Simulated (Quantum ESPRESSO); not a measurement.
# InAs (F-43m): phonons by linear response, part 3 of 5

Wanted: phonon bands, density of states and zone-centre response of InAs (F-43m).

Quantum ESPRESSO 7.5; DFT LDA, scalar-relativistic, plane waves, PseudoDojo norm-conserving pseudopotentials.

So far, highest frequency (cm⁻¹): step 7 (interpolated phonon bands) 232.

The database entry behind the starting cell differs from later determinations by our own check (about 0.4 % short), so it need not match the best structure at ambient conditions.

## (9) Modes with the sum rule

A rigid shift of the crystal must cost nothing, but grids and finite bases break this; the acoustic sum rule is imposed before the matrix is diagonalised again. With Born charges the intensities follow, and the static dielectric tensor.

dynmat.in reads:

```
&input
   fildyn = 'x.dyn1'
   asr = 'simple'
   fileig = 'dynmat.eig'
   lperm = .true.
/
```

Run with:

```bash
> dynmat.x -in dynmat.in > dynmat.out
```

What it wrote:

```text
[banner, memory and clock lines left out]
Program DYNMAT v.7.5

     Reading Dynamical Matrix from file x.dyn1
     ...Force constants read
     ...epsilon and Z* read
     A direction for q was not specified:TO-LO splitting will be absent

     Polarizability (A^3 units)
     multiply by 0.153410 for Clausius-Mossotti correction
        71.947921   -0.000000   -0.000000
        -0.000000   71.947921   -0.000000
        -0.000000    0.000000   71.947921

     IR activities are in (D/A)^2/amu units

# mode   [cm-1]    [THz]      IR
    1     -0.00   -0.0000    0.0000
    2      0.00    0.0000    0.0000
    3      0.00    0.0000    0.0000
    4    215.75    6.4681    3.2544
    5    215.75    6.4681    3.2544
    6    215.75    6.4681    3.2544

Electronic dielectric permittivity tensor (relative, adimensional)
        17.555502   -0.000000   -0.000000
        -0.000000   17.555502   -0.000000
        -0.000000    0.000000   17.555502

 ... with zone-center polar mode contributions
        20.285866   -0.000000    0.000000
        -0.000000   20.285866   -0.000000
         0.000000   -0.000000   20.285866
```

Run time: 0.6 s. Hardware: 1 thread of Intel Xeon Platinum 8375C at 2.90GHz (Ice Lake), shared host.

Numbers from this step:

```yaml
mean_static_dielectric_constant: 20.29
```

Unit eigenvectors of the mass-weighted matrix after the sum rule; no LO-TO term. Modes at Γ, with each element's share of the kinetic energy:

```tsv
mode	frequency (cm⁻¹)	symmetry	In %	As %
1	0.0	acoustic	61	39
2	0.0	acoustic	61	39
3	0.0	acoustic	61	39
4	215.8	T2	39	61
5	215.8	T2	39	61
6	215.8	T2	39	61
```

Displacements in mode 6 (215.8 cm⁻¹), the largest set to 1:
```
In1  0.10 -0.49 -0.65
As2 -0.15  0.75  1.00
```

Degenerate modes summed, no LO-TO term. Lines of the infrared spectrum (strongest = 100):

```tsv
position (cm⁻¹)	lines merged	label	IR intensity, relative
216	3	T2	100
```

Static dielectric tensor (ions relaxed, fixed cell):

```
20.29  0.00  0.00
 0.00 20.29  0.00
 0.00  0.00 20.29
```

The rule moves no optical mode by more than 0.1 cm⁻¹.

## (10) Sum rules set otherwise: a sum rule for molecules or wires on a crystal

This rule also removes rotations, which suits molecules and not a crystal; it is tried to see the harm.

dynmat.in reads:

```
&input
   fildyn = 'x.dyn1'
   asr = 'zero-dim'
   fileig = 'dynmat.eig'
   lperm = .true.
/
```

Run with:

```bash
> dynmat.x -in dynmat.in > dynmat.out
```

What it wrote:

```text
[banner, memory and clock lines left out]
Program DYNMAT v.7.5

     Reading Dynamical Matrix from file x.dyn1
     ...Force constants read
     ...epsilon and Z* read
     Acoustic Sum Rule: || Z*(ASR) - Z*(orig)|| =    5.057782E+00
     Acoustic Sum Rule: ||dyn(ASR) - dyn(orig)||=    4.517810E-01
     A direction for q was not specified:TO-LO splitting will be absent

     Polarizability (A^3 units)
     multiply by 0.153410 for Clausius-Mossotti correction
        71.947921   -0.000000   -0.000000
        -0.000000   71.947921   -0.000000
        -0.000000    0.000000   71.947921

     IR activities are in (D/A)^2/amu units

# mode   [cm-1]    [THz]      IR
    1     -0.00   -0.0000    0.0000
    2     -0.00   -0.0000    0.0000
    3      0.00    0.0000    0.0000
    4      0.00    0.0000    0.0000
    5      0.00    0.0000    0.0000
    6    215.75    6.4680    3.2544

Electronic dielectric permittivity tensor (relative, adimensional)
        17.555502   -0.000000   -0.000000
        -0.000000   17.555502   -0.000000
        -0.000000    0.000000   17.555502

 ... with zone-center polar mode contributions
        18.465649   -0.910147   -0.910147
        -0.910147   18.465649    0.910147
        -0.910147    0.910147   18.465649
```

Wall time 0.59 s (1 thread).

The program raised no error, yet the settings are not those of a careful run.

The fault: a sum rule for molecules or wires on a crystal; 2 optical modes are projected out to zero frequency, as if they were rotations, and the static dielectric tensor is spoilt.

For a crystal the rule has to be 'simple' or 'crystal'.

Zone-centre frequencies as printed; negative means imaginary. Modes:

```tsv
mode	frequency (cm⁻¹)
1	0
2	0
3	0
4	0
5	0
6	215.8
```

## (11) Sum rules set otherwise (asr crystal)

The rule can be imposed in more than one way; the choices should agree where the raw error is small.

dynmat.in reads:

```
&input
   fildyn = 'x.dyn1'
   asr = 'crystal'
   fileig = 'dynmat.eig'
   lperm = .true.
/
```

Run with:

```bash
> dynmat.x -in dynmat.in > dynmat.out
```

What it wrote:

```text
[banner, memory and clock lines left out]
Program DYNMAT v.7.5

     Reading Dynamical Matrix from file x.dyn1
     ...Force constants read
     ...epsilon and Z* read
     Acoustic Sum Rule: || Z*(ASR) - Z*(orig)|| =    1.094164E-02
     Acoustic Sum Rule: ||dyn(ASR) - dyn(orig)||=    2.864267E-05
     A direction for q was not specified:TO-LO splitting will be absent

     Polarizability (A^3 units)
     multiply by 0.153410 for Clausius-Mossotti correction
        71.947921   -0.000000   -0.000000
        -0.000000   71.947921   -0.000000
        -0.000000    0.000000   71.947921

     IR activities are in (D/A)^2/amu units

# mode   [cm-1]    [THz]      IR
    1     -0.00   -0.0000    0.0000
    2     -0.00   -0.0000    0.0000
    3      0.00    0.0000    0.0000
    4    215.75    6.4680    3.2544
    5    215.75    6.4680    3.2544
    6    215.75    6.4680    3.2544

Electronic dielectric permittivity tensor (relative, adimensional)
        17.555502   -0.000000   -0.000000
        -0.000000   17.555502   -0.000000
        -0.000000    0.000000   17.555502

 ... with zone-center polar mode contributions
        20.285942   -0.000000    0.000000
        -0.000000   20.285942   -0.000000
         0.000000   -0.000000   20.285942
```

Elapsed: 0.57 s, on 1 thread.

Zone-centre frequencies as printed; negative means imaginary. Modes:

```tsv
mode	frequency (cm⁻¹)
1	0
2	0
3	0
4	215.8
5	215.8
6	215.8
```

Against the first rule no mode moves by more than 0.1 cm⁻¹.

## (12) The LO-TO splitting (1 0 0)

A longitudinal polar mode sets up a macroscopic field that stiffens it; the term hangs on the direction from which q goes to zero.

dynmat.in reads:

```
&input
   fildyn = 'x.dyn1'
   asr = 'simple'
   fileig = 'dynmat.eig'
   q(1) = 1.0
   q(2) = 0.0
   q(3) = 0.0
/
```

Run with:

```bash
> dynmat.x -in dynmat.in > dynmat.out
```

What it wrote:

```text
[banner, memory and clock lines left out]
Program DYNMAT v.7.5

     Reading Dynamical Matrix from file x.dyn1
     ...Force constants read
     ...epsilon and Z* read

     Polarizability (A^3 units)
     multiply by 0.153410 for Clausius-Mossotti correction
        71.947921   -0.000000   -0.000000
        -0.000000   71.947921   -0.000000
        -0.000000    0.000000   71.947921

     IR activities are in (D/A)^2/amu units

# mode   [cm-1]    [THz]      IR
    1     -0.00   -0.0000    0.0000
    2     -0.00   -0.0000    0.0000
    3      0.00    0.0000    0.0000
    4    215.75    6.4681    3.2544
    5    215.75    6.4681    3.2544
    6    231.92    6.9529    3.2544
```

Elapsed: 0.57 s, on 1 thread.

Read from the output:

* highest mode moved by the LO-TO term: 231.9 cm⁻¹

Zone-centre frequencies as printed; negative means imaginary. Modes:

```tsv
mode	frequency (cm⁻¹)
1	0
2	0
3	0
4	215.8
5	215.8
6	231.9
```

The field moves one mode, from 216 to 232 cm⁻¹; the others stay.

## (13) The dispersion under another sum rule (asr no)

The sum rule corrects the force constants themselves, so it can shift branches at any wavevector, low ones most.

matdyn.in reads:

```
&input
   asr = 'no'
   flfrc = 'x.fc'
   flfrq = 'x.freq'
   flvec = 'x.modes'
   q_in_band_form = .true.
   q_in_cryst_coord = .true.
/
8
  0.0000000   0.0000000   0.0000000   8  ! GAMMA
 -0.0000000   0.5000000   0.5000000   8  ! X
 -0.0000000   0.6250000   0.3750000   1  ! U
 -0.3750000   0.3750000  -0.0000000   8  ! K
  0.0000000   0.0000000   0.0000000   8  ! GAMMA
 -0.0000000   0.5000000   0.0000000   8  ! L
 -0.2500000   0.5000000   0.2500000   8  ! W
 -0.0000000   0.5000000   0.5000000   1  ! X
```

Run with:

```bash
> matdyn.x -in matdyn.in > matdyn.out
```

What it wrote:

```text
[banner, memory and clock lines left out]
Program MATDYN v.7.5

 mass for atomic type   1 not given; uses mass from file x.fc
 mass for atomic type   2 not given; uses mass from file x.fc
```

Elapsed: 0.58 s, on 1 thread.

Read from the output:

```yaml
lowest_frequency_on_the_path: -1.116 cm⁻¹
```

At the labelled points the branches move by no more than 1.2 cm⁻¹.

## (14) A changed mass

Force constants don't depend on the masses, so an isotope effect costs no new response.

matdyn.in reads:

```
&input
   asr = 'simple'
   flfrc = 'x.fc'
   flfrq = 'x.freq'
   flvec = 'x.modes'
   q_in_band_form = .true.
   q_in_cryst_coord = .true.
   amass(1) = 114.818
   amass(2) = 149.843
/
8
  0.0000000   0.0000000   0.0000000   8  ! GAMMA
 -0.0000000   0.5000000   0.5000000   8  ! X
 -0.0000000   0.6250000   0.3750000   1  ! U
 -0.3750000   0.3750000  -0.0000000   8  ! K
  0.0000000   0.0000000   0.0000000   8  ! GAMMA
 -0.0000000   0.5000000   0.0000000   8  ! L
 -0.2500000   0.5000000   0.2500000   8  ! W
 -0.0000000   0.5000000   0.5000000   1  ! X
```

Run with:

```bash
> matdyn.x -in matdyn.in > matdyn.out
```

What it wrote:

```text
[banner, memory and clock lines left out]
Program MATDYN v.7.5
```

Run time: 0.6 s. Hardware: 1 thread.

This step gave:

| Item | Value |
| --- | --- |
| lowest frequency on the path | 0 cm⁻¹ |

Matdyn.x, sum rule simple. Phonon branches along the path, in cm⁻¹:

```tsv
point	branch 1	branch 2	branch 3	branch 4	branch 5	branch 6
Γ	0	0	0	180	180	194
halfway	32	32	88	178	178	187
X	44	44	140	168	175	175
halfway	43	55	138	162	176	179
U	42	73	133	154	176	183
jump to K	42	73	133	154	176	183
halfway	28	51	89	179	179	182
Γ	0	0	0	180	180	194
halfway	25	25	83	179	179	186
L	36	36	131	168	178	178
halfway	41	67	127	159	177	183
W	56	72	134	149	177	184
halfway	50	58	137	158	176	181
X	44	44	140	168	175	175
```

The phonon branches as a text plot (rows in cm⁻¹):

```
    190 |*******                 ************
    182 |*********     *****************************************
    174 |       ************  **               **     ***********
    165 |            ***    **                   *****         **
    157 |               ****                          **     **
    149 |                                               *****
    141 |            ***                                      ***
    133 |          **   ***                      ****   ******
    125 |         *        *                    *    ***
    117 |                   **                 *
    109 |       **
    101 |                     **             **
     93 |                       *
     85 |     **                            *
     77 |                 ****                          **
     69 |    *           *       **                   **  ***
     61 |               *     **           *         *       *
     52 |              *        *  **                   *******
     44 |  **     *********              **         * **      ***
     36 |       **         ***** **            *******
     28 |    ***                *    *      ***
     20 | ***                    ****   *  *
     12 | *                        ***   **
      4 |*                           ****
         Γ           X  U|K            Γ         L        W     X
```

The top of the path falls from 232 to 194 cm⁻¹, a ratio of 0.84; a mode of that atom alone would give 0.71.

## (15) Self-consistent run for the response, volume × 0.97

Bonds stiffen under compression, so frequencies follow the volume; the atoms are not relaxed anew.

scf.in reads:

```
&control
   calculation = 'scf'
   prefix = 'x'
   outdir = './tmp'
   pseudo_dir = './pseudo'
   tprnfor = .true.
   tstress = .true.
/
&system
   ibrav = 2
   celldm(1) = 11.26604197
   nat = 2
   ntyp = 2
   ecutwfc = 88.0
   occupations = 'fixed'
   nbnd = 16
/
&electrons
   conv_thr = 1.0d-12
   mixing_beta = 0.7
   electron_maxstep = 100
/
ATOMIC_SPECIES
 In    114.8180  In.upf
 As     74.9216  As.upf
ATOMIC_POSITIONS crystal
 In     0.000000000   0.000000000   0.000000000
 As     0.250000000   0.250000000   0.250000000
K_POINTS automatic
 8 8 8 1 1 1
```

Run with:

```bash
> OMP_NUM_THREADS=1 mpirun -n 4 pw.x -nk 4 -in scf.in > scf.out
```

What it wrote:

```text
[banners, grids, parts of the stress and lines that vanish by symmetry left out]
[banner, memory and clock lines left out]
Program PWSCF v.7.5

[...]
kinetic-energy cutoff     =      88.0000  Ry
     charge density cutoff     =     352.0000  Ry
     scf convergence threshold =      1.0E-12
[...]
Exchange-correlation= SLA  PW   NOGX NOGC
                           (   1   4   0   0   0   0   0)
[...]
24 Sym. Ops. (no inversion) found
[...]
number of k points=    60
[...]
End of self-consistent calculation
[...]
highest occupied, lowest unoccupied level (ev):     8.3183    9.0075
!    total energy              =    -344.47648948 Ry
[...]
convergence has been achieved in  10 iterations
[...]
atom    1 type  1   force =     0.00000000    0.00000000    0.00000000
     atom    2 type  2   force =     0.00000000    0.00000000   -0.00000000
     Total force =     0.000000     Total SCF correction =     0.000000
[...]
total   stress  (Ry/bohr**3)                   (kbar)     P=       19.73
[...]
XML data file, charge density, pseudopotentials, collected wavefunctions
```

The job ended after 27 s (4 MPI ranks; 1.8 min of CPU time).

Read from the output:

* volume per atom: 26.49 Å³
* pressure: 1.973 GPa
* gap on the k-mesh: 0.6892 eV

(Part 3 of 5 ends here.)

[Host names and launcher messages were left out of these logs when they were recorded.]

[Logs are printed without paths, hosts, clocks, repeated set-up lines and the standing remarks that a program may print on its own settings, such as how far it seeks lower states.]

[Hosts, paths, dates, database ids (printed as entryN), source tags and the programs' standing remarks are cut or masked in the printed files.]
